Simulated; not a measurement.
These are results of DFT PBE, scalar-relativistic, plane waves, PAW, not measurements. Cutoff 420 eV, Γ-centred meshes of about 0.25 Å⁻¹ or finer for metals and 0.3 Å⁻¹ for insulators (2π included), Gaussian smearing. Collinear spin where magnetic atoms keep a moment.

These are static total energies at zero pressure.

Two forms of VHg2N2 were relaxed alike.

A. (opposed moments up to 0.3 μB)

```cif
data_structure
_symmetry_space_group_name_H-M 'P-4m2'
_symmetry_Int_Tables_number 115
_cell_length_a 3.7101
_cell_length_b 3.7101
_cell_length_c 6.3736
_cell_angle_alpha 90.000
_cell_angle_beta 90.000
_cell_angle_gamma 90.000
_cell_volume 87.73
loop_
_atom_site_label
_atom_site_type_symbol
_atom_site_symmetry_multiplicity
_atom_site_Wyckoff_symbol
_atom_site_fract_x
_atom_site_fract_y
_atom_site_fract_z
_atom_site_occupancy
V1 V 1 a 0.00000 0.00000 0.00000 1
Hg1 Hg 1 d 0.00000 0.00000 0.50000 1
Hg2 Hg 1 c 0.50000 0.50000 0.50000 1
N1 N 2 g 0.50000 0.00000 0.08423 1
```

B. (no moments)

```cif
data_structure
_symmetry_space_group_name_H-M 'P4mm'
_symmetry_Int_Tables_number 99
_cell_length_a 3.6852
_cell_length_b 3.6852
_cell_length_c 6.6727
_cell_angle_alpha 90.000
_cell_angle_beta 90.000
_cell_angle_gamma 90.000
_cell_volume 90.62
loop_
_atom_site_label
_atom_site_type_symbol
_atom_site_symmetry_multiplicity
_atom_site_Wyckoff_symbol
_atom_site_fract_x
_atom_site_fract_y
_atom_site_fract_z
_atom_site_occupancy
V1 V 1 a 0.00000 0.00000 0.70652 1
Hg1 Hg 1 a 0.00000 0.00000 0.29280 1
Hg2 Hg 1 b 0.50000 0.50000 0.03210 1
N1 N 2 c 0.50000 0.00000 0.67368 1
```

Problem. Which would you expect to be lower, and how large is the difference?

Solution. B is lower, by 91 meV/atom. A has space group P-4m2 (No. 115), 17.5 Å³/atom and no gap on its mesh; B has space group P4mm (No. 99), 18.1 Å³/atom and no gap. Counting N atoms around Hg and V (those within 1.25 times the shortest such distance or 1.15 times the sum of covalent radii; the shortest distance is added where it is long for a bond; a slash parts the counts of unlike sites), A has V 4, Hg 4 from 3.2 Å and B has V 4, Hg 4 from 3.0 Å/4 from 3.1 Å. Their magnetic states differ too. The lower one is the more open, so pressure narrows the difference. Even the lower one lies +0.41 eV/atom against the reference forms of the elements (uncorrected), so neither is stable at this level. In A, V has 4 N at 1.93 Å; around Hg on its first site lie 4 Hg at 2.62 Å; around N lie 2 V at 1.93 Å; 1 more site not described. In B, around V lie 4 N at 1.86 Å, 1 Hg at 2.76 Å and 4 Hg at 3.39 Å; Hg on its first site is surrounded by 1 V at 2.76 Å, 4 Hg at 3.13 Å and 4 N at 3.14 Å; around N lie 2 V at 1.86 Å, 4 N at 2.61 Å and 4 Hg at 3.02–3.14 Å; 1 more site not described. Both come from trial cells of a structure search, whose lowest cell (Amm2, 17.8 Å³/atom) lies 0.46 eV/atom below the lower of the two.

Spin–orbit coupling, which can matter for Hg, is left out. The magnetic state reached may not be the lowest. Trial moments fell under 0.15 μB along the way in P4mm; another start might hold them. With atoms moved at random, B (by 0.46 eV/atom) fell into a lower structure. A had no clear such test and can be a saddle point. Some structure types and database cells were kept out of the candidates from the start, so a known form may be missing.

Wall time of the runs, where recorded: PBE phonon run, 6.1 min on 3 threads; PBE cell relaxation (4 runs, 5 atoms), 1.9 to 12 min each on one thread. They ran on Intel Xeon at 2.7 GHz. Launch command of the longest: `dft run input.yaml --threads 1 --pin off --max-ram 2560MiB --backend cpu --events-out ev --progress --plain --runs-dir out`. Each time covers all that its run computed. The hosts were shared, so the times are rough. The program was a development build.
